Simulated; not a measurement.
Computed with DFT PBE, scalar-relativistic, plane waves, PAW. All cells share a 420 eV cutoff and Γ-centred k meshes spaced at most about 0.3 Å⁻¹ (about 0.25 or finer for metals, 2π included). No spin polarisation.

These are static total energies at zero pressure.

Two forms of In7W were relaxed alike.

A.

```xyz
16
Lattice="3.2900 0.0000 0.0000 0.0000 3.2900 0.0000 0.0000 0.0000 37.7939" Properties=species:S:1:pos:R:3 pbc="T T T"
In    1.6450    0.0000   20.1542
In    0.0000    1.6450   17.6397
In    1.6450    0.0000   15.1432
In    0.0000    1.6450   27.6449
In    1.6450    0.0000   25.1425
In    0.0000    1.6450   32.7281
In    1.6450    0.0000   30.1341
In    0.0000    1.6450    2.5430
In    1.6450    0.0000   35.2509
In    1.6450    0.0000    5.0658
In    0.0000    1.6450    7.6598
In    1.6450    0.0000   10.1490
In    0.0000    1.6450   12.6514
In    0.0000    1.6450   22.6507
W     0.0000    1.6450   37.1499
W     1.6450    0.0000    0.6440
```

B.

```xyz
8
Lattice="3.1432 0.0000 0.0000 0.0000 3.1432 0.0000 0.0000 0.0000 19.9702" Properties=species:S:1:pos:R:3 pbc="T T T"
In    1.5716    1.5716    1.9741
In    1.5716    1.5716   17.9961
In    0.0000    0.0000   15.3724
In    1.5716    1.5716   12.6700
In    0.0000    0.0000    4.5978
In    1.5716    1.5716    7.3002
In    0.0000    0.0000    9.9851
W     0.0000    0.0000    0.0000
```

Question: Which would you expect to be lower, and how large is the difference?

Answer: A is lower, by 171 meV/atom. A has space group P4/nmm (No. 129), 25.6 Å³/atom and no gap on its mesh; B has In and W ordered on fcc sites, space group P4/mmm (No. 123), 24.7 Å³/atom and no gap. Counting all near atoms (those within 1.25 times the shortest distance at each site; a plus sign parts nearer from farther groups; a slash parts the counts of unlike sites), A has In 12/13, W 4+9 and B has In 12/4+8, W 12. The lower one is the more open, so pressure narrows the difference. Even the lower one lies +0.11 eV/atom against the reference forms of the elements (uncorrected), so neither is stable at this level. In A, around In on its first site lie 12 In at 3.29–3.43 Å; In on its second site is surrounded by 12 In at 3.29–3.41 Å; around W lie 4 W at 2.66 Å, 4 In at 3.00 Å, 1 In at 3.19 Å and 4 W at 3.29 Å; 5 more sites not described. In B, In on a site of symmetry 4mm has 4 W at 2.97 Å, 4 In at 3.14 Å and 4 In at 3.44 Å; around In on a second site of symmetry 4mm lie 4 In at 3.14 Å and 8 In at 3.44–3.50 Å; W has 8 In at 2.97 Å and 4 W at 3.14 Å; 2 more sites not described. Both come from invented guesses.

Spin–orbit coupling, which can matter for W, is left out. Cells relaxed within their symmetry can be saddle points.
